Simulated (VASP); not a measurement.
# B₈N₇: nudged elastic band

B₈N₇, defect, 15 atoms in the cell. PBE, nudged elastic band; PAW potentials N, B (PBE set).

Path: a N atom hops into a neighbouring N vacancy; Moving images: 3.

## Input

INCAR.step1:
```
ALGO = Normal
EDIFF = 1E-6
EDIFFG = -0.02
ENCUT = 400
IBRION = 2
ISIF = 2
ISMEAR = 0
ISYM = 0
KPAR = 6
LASPH = True
LCHARG = False
LREAL = False
LWAVE = False
NELM = 100
NSW = 100
POTIM = 0.5
PREC = Normal
SIGMA = 0.05
```

INCAR.step3:
```
ALGO = Normal
EDIFF = 1E-6
EDIFFG = -0.05
ENCUT = 400
IBRION = 1
IMAGES = 3
ISMEAR = 0
ISYM = 0
KPAR = 2
LASPH = True
LCHARG = False
LREAL = False
LWAVE = False
NELM = 100
NSW = 100
POTIM = 0.3
PREC = Normal
SIGMA = 0.05
SPRING = -5
```

KPOINTS:
```
k-points
0
Gamma
  4 4 4
```

00/POSCAR:
```
B8N7
1.0
    0.0000000000      4.4242230000      2.5503560000
    4.4242230000      0.0000000000      2.5503560000
    4.4242230000      4.4242230000      0.0000000000
N B
7 8
Direct
    0.7499994938      0.7499994962      0.4360185532
    0.8084488713      0.1891912650      0.5022709650
    0.3108098682      0.6915523945      0.9999132481
    0.1891912848      0.8084488760      0.5022709573
    0.6915523857      0.3108098460      0.9999132671
    0.2499983504      0.2499983533      0.5618508839
    0.7499998572      0.7499998665      0.0620671782
    0.9237910563      0.5762095683      0.2490751246
    0.4204021913      0.0795975823      0.7433689346
    0.9975936881      0.9975936947      0.6755996083
    0.5024053402      0.5024053439      0.1707897834
    0.9900678626      0.9900678621      0.3434404698
    0.5099326002      0.5099326003      0.8235779648
    0.5762095665      0.9237910580      0.2490751255
    0.0795975836      0.4204021931      0.7433689363
```

01/POSCAR:
```
B8N7
1.0
    0.0000000000      4.4242230000      2.5503560000
    4.4242230000      0.0000000000      2.5503560000
    4.4242230000      4.4242230000      0.0000000000
N B
7 8
Direct
    0.7498006641      0.7498006674      0.4276271238
    0.8263558369      0.1945302386      0.4814464640
    0.3054844346      0.6737128888      1.0023758940
    0.1945302536      0.8263558383      0.4814464590
    0.6737128866      0.3054844204      1.0023759033
    0.2494680093      0.2494680102      0.6427009287
    0.7509769940      0.7509770008      0.0556301671
    0.9226587709      0.5770600386      0.2418576380
    0.4509202488      0.0491644698      0.7581076922
    0.9959102868      0.9959102907      0.6689438260
    0.5039011999      0.5039012029      0.1607708861
    0.9943961029      0.9943961027      0.3253214848
    0.5056598057      0.5056598076      0.8140312017
    0.5770600368      0.9226587732      0.2418576374
    0.0491644690      0.4509202500      0.7581076937
```

02/POSCAR:
```
B8N7
1.0
    0.0000000000      4.4242230000      2.5503560000
    4.4242230000      0.0000000000      2.5503560000
    4.4242230000      4.4242230000      0.0000000000
N B
7 8
Direct
    0.7505176354      0.7505176389      0.4214444200
    0.8372044083      0.1984170177      0.4696163117
    0.3013956146      0.6628296386      1.0054758396
    0.1984170304      0.8372044097      0.4696163072
    0.6628296389      0.3013956044      1.0054758442
    0.2486555655      0.2486555655      0.7388741033
    0.7505136881      0.7505136935      0.0525746421
    0.9222265188      0.5782484800      0.2371466037
    0.4743924233      0.0257950286      0.7375035825
    0.9983423834      0.9983125807      0.6649948101
    0.5015556982      0.5015853595      0.1616705510
    0.9983606256      0.9983309668      0.3133330815
    0.5015452646      0.5015750726      0.8102247148
    0.5782484782      0.9222265206      0.2371466033
    0.0257950268      0.4743924229      0.7375035852
```

03/POSCAR:
```
B8N7
1.0
    0.0000000000      4.4242230000      2.5503560000
    4.4242230000      0.0000000000      2.5503560000
    4.4242230000      4.4242230000      0.0000000000
N B
7 8
Direct
    0.7489725372      0.7489725408      0.4194335950
    0.8262794347      0.1945269135      0.4726355053
    0.3054832139      0.6736423736      0.9935594216
    0.1945269265      0.8262794383      0.4726354987
    0.6736423741      0.3054832050      0.9935594240
    0.2506440191      0.2506440174      0.8322185179
    0.7501531628      0.7501531664      0.0474303407
    0.9229152038      0.5773150038      0.2331932541
    0.4508276909      0.0490829437      0.7168915712
    0.9943481672      0.9943481686      0.6609663290
    0.5056133729      0.5056133763      0.1496876428
    0.9961017473      0.9961017468      0.3142511644
    0.5040942066      0.5040942104      0.8060539078
    0.5773150023      0.9229152048      0.2331932536
    0.0490829407      0.4508276905      0.7168915737
```

04/POSCAR:
```
B8N7
1.0
    0.0000000000      4.4242230000      2.5503560000
    4.4242230000      0.0000000000      2.5503560000
    4.4242230000      4.4242230000      0.0000000000
N B
7 8
Direct
    0.7500001377      0.7500001421      0.4129462834
    0.8084476202      0.1891901343      0.4751002038
    0.3108087245      0.6915511121      0.9727425134
    0.1891901488      0.8084476282      0.4751001930
    0.6915511127      0.3108087178      0.9727425123
    0.2500016483      0.2500016443      0.9131625902
    0.7500005063      0.7500005071      0.0389949266
    0.9237904384      0.5762089388      0.2259383489
    0.4204024209      0.0795978133      0.7316445116
    0.9900673811      0.9900673806      0.6514355213
    0.5099321533      0.5099321569      0.1315729809
    0.9975946614      0.9975946620      0.3042236846
    0.5024062990      0.5024063053      0.7994138697
    0.5762089380      0.9237904393      0.2259383464
    0.0795978095      0.4204024178      0.7316445139
```

POSCAR.step1:
```
B8N7
1.0
    0.0000000000      4.4242230000      2.5503560000
    4.4242230000      0.0000000000      2.5503560000
    4.4242230000      4.4242230000      0.0000000000
N B
7 8
Direct
    0.7500000000      0.7500000000      0.4373990000
    0.8126010000      0.1873990000      0.5000000000
    0.3126010000      0.6873990000      0.0000000000
    0.1873990000      0.8126010000      0.5000000000
    0.6873990000      0.3126010000      0.0000000000
    0.2500000000      0.2500000000      0.5626010000
    0.7500000000      0.7500000000      0.0626010000
    0.9242830000      0.5757170000      0.2500000000
    0.4242830000      0.0757170000      0.7500000000
    0.0000000000      0.0000000000      0.6742830000
    0.5000000000      0.5000000000      0.1742830000
    0.0000000000      0.0000000000      0.3257170000
    0.5000000000      0.5000000000      0.8257170000
    0.5757170000      0.9242830000      0.2500000000
    0.0757170000      0.4242830000      0.7500000000
```

POSCAR.step2:
```
B8N7
1.0
    0.0000000000      4.4242230000      2.5503560000
    4.4242230000      0.0000000000      2.5503560000
    4.4242230000      4.4242230000      0.0000000000
N B
7 8
Direct
    0.7500000000      0.7500000000      0.4373990000
    0.8126010000      0.1873990000      0.5000000000
    0.3126010000      0.6873990000      0.0000000000
    0.1873990000      0.8126010000      0.5000000000
    0.6873990000      0.3126010000      0.0000000000
    0.2500000000      0.2500000000      0.9373990000
    0.7500000000      0.7500000000      0.0626010000
    0.9242830000      0.5757170000      0.2500000000
    0.4242830000      0.0757170000      0.7500000000
    0.0000000000      0.0000000000      0.6742830000
    0.5000000000      0.5000000000      0.1742830000
    0.0000000000      0.0000000000      0.3257170000
    0.5000000000      0.5000000000      0.8257170000
    0.5757170000      0.9242830000      0.2500000000
    0.0757170000      0.4242830000      0.7500000000
```

Commands (each step's output is kept before the next begins):
```
cat potpaw_PBE.64/N/POTCAR potpaw_PBE.64/B/POTCAR > POTCAR
cp INCAR.step1 INCAR
cp POSCAR.step1 POSCAR
mpirun -np 6 vasp_std > vasp.out
cp POSCAR.step2 POSCAR
mpirun -np 6 vasp_std > vasp.out
# 00 and 04 hold the relaxed ends, the second shifted as a whole so that the mean position stays; the images between are interpolated (pair-distance (IDPP))
cp INCAR.step3 INCAR
mpirun -np 6 vasp_std > vasp.out
```

## Result

- Barrier (eV): 5.209
- Barrier of the reverse step (eV): 5.209
- Energy of the second end over the first (eV): 0.000
- Top of the path (share of its length): 0.50
- Length of the path (Å): 2.84
- Steps of the band: 11
- Ionic steps, all stages: 45
- Electronic steps, all stages: 418

Energy along the relaxed band:

| Image | Distance along the path (Å) | Energy above the first end (eV) | Slope along the path (eV/Å) | Largest force across the path (eV/Å) |
|---|---|---|---|---|
| 0 | 0.000 | 0.000 | relaxed end |  |
| 1 | 0.711 | 2.025 | 6.710 | 0.029 |
| 2 | 1.421 | 5.209 | -0.002 | 0.021 |
| 3 | 2.130 | 2.024 | -6.707 | 0.029 |
| 4 | 2.841 | -0.000 | relaxed end |  |

The cell is NB (16 atoms) with one N atom missing.

The two ends have the same energy within 0.01 eV.

Limits: the run has no spin polarisation, which an open-shell defect would need; the cell holds 15 atoms, so the vacancy or interstitial meets its own images and the barrier isn't that of a lone defect; the middle image stays on the straight, symmetric line between the sites; a way around it wasn't tried.

VASP 6.6.1 took 878 s on 6 cores (AMD EPYC 7R43 (Zen 3)), a shared host.
